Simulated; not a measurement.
A crystal relaxed with r2SCAN in a PAW code has space group Pm (No. 6) and a = 5.590 Å, b = 3.447 Å, c = 6.003 Å, β = 90.1°.

```
atom  site       x       y       z
  Xx    1a  0.0001  0.0000  0.6647
  In    1b  0.0019  0.5000  0.1656
  In    1b  0.5022  0.5000  0.8269
  In    1a  0.5014  0.0000  0.3410
   N    1a  0.6519  0.0000  0.6686
   N    1b  0.6171  0.5000  0.1646
   N    1b  0.1104  0.5000  0.8126
   N    1a  0.1150  0.0000  0.3561
```

The r2SCAN gap is direct at Γ: 0.34 eV. With HSE06 the gap is 1.04 eV and direct, at Γ. Meshes: r2SCAN 6×8×4, HSE06 4×4×4.

Q: Which element is Xx?
A. Al
B. Tl
C. B
D. Ga

A: D. Xx is Ga: In₃GaN₄, ordered on the wurtzite lattice (Pm) with 8 atoms a cell. Ga has 4 N at 1.95–2.03 Å; In has 4 N at 2.15–2.21 Å; In has 4 N at 2.13–2.19 Å; In has 4 N at 2.12–2.16 Å; N has 1 Ga at 1.95 Å and 3 In at 2.14 Å; N has 4 In at 2.12–2.15 Å; N has 2 Ga at 2.03 Å and 2 In at 2.19–2.21 Å; N has 1 Ga at 1.96 Å and 3 In at 2.16 Å.

All values are calculated for a non-magnetic cell, which may be hypothetical.

The runs are scalar-relativistic, without spin-orbit coupling.

The meshes of the hybrids are coarse, so their gaps aren't converged to the digits shown.

Time and hardware: 5 timed runs behind this (inputs of 8 atoms) took 17 s to 2.5 min of wall time each (median 52 s), on 4 threads of Arm Neoverse V2. For example: r2SCAN single point, 25 s; r2SCAN relaxation, 58 s; HSE06 single point, 2.5 min. Each time covers all that its run computed. The hosts were shared, and the program was a development build.
